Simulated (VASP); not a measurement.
A run of VASP 6.6.1:

Contents of INCAR:

```
SYSTEM = PtSe2
  PREC = Accurate
  ENCUT = 600
  EDIFF = 1E-7
  ISMEAR = 0
  SIGMA = 0.03
  LREAL = .False.
  LASPH = .True.
  NELM = 80
  ALGO = Normal
  ISIF = 3
  LWAVE = .False.
  LCHARG = .False.
  GGA = PE
  IVDW = 12
  IBRION = 2
  NSW = 90
  EDIFFG = -0.005
  LATTICE_CONSTRAINTS = .TRUE. .TRUE. .FALSE.
```

The input KPOINTS:

```
Automatic mesh
0
Gamma
  12 12 1
  0 0 0
```

File POSCAR:

```
PtSe2                                   
1.0
    3.5843558709      0.0000000000      0.0000000000
   -1.7921779354      3.1041432401      0.0000000000
    0.0000000000      0.0000000000     21.1145639800
  Pt              Se            
     1     2
Direct
     0.0000000000000000    0.0000000000000000    0.5000000000000000
     0.3333333300000021    0.6666666699999979    0.5706239195899279
     0.3333333300000021    0.6666666699999979    0.4293760804100721
```

Potentials or basis: VASP PAW PBE potentials, release 64 (Pt, Se).

The run is started by

```console
$ cat potpaw_PBE.64/Pt/POTCAR potpaw_PBE.64/Se/POTCAR > POTCAR
$ mpirun -np 1 vasp_std > vasp.out
```

Hardware: 1 thread of Intel(R) Xeon(R) Platinum 8488C (Sapphire Rapids) (shared host).

Problem. Estimate the wall time of this run.

Solution. Run time: 4 min on 1 thread of Intel(R) Xeon(R) Platinum 8488C (Sapphire Rapids), with other jobs on the host, peak memory 0.48 GiB. Counts: scf iterations 43, k points 19, ion steps 6.
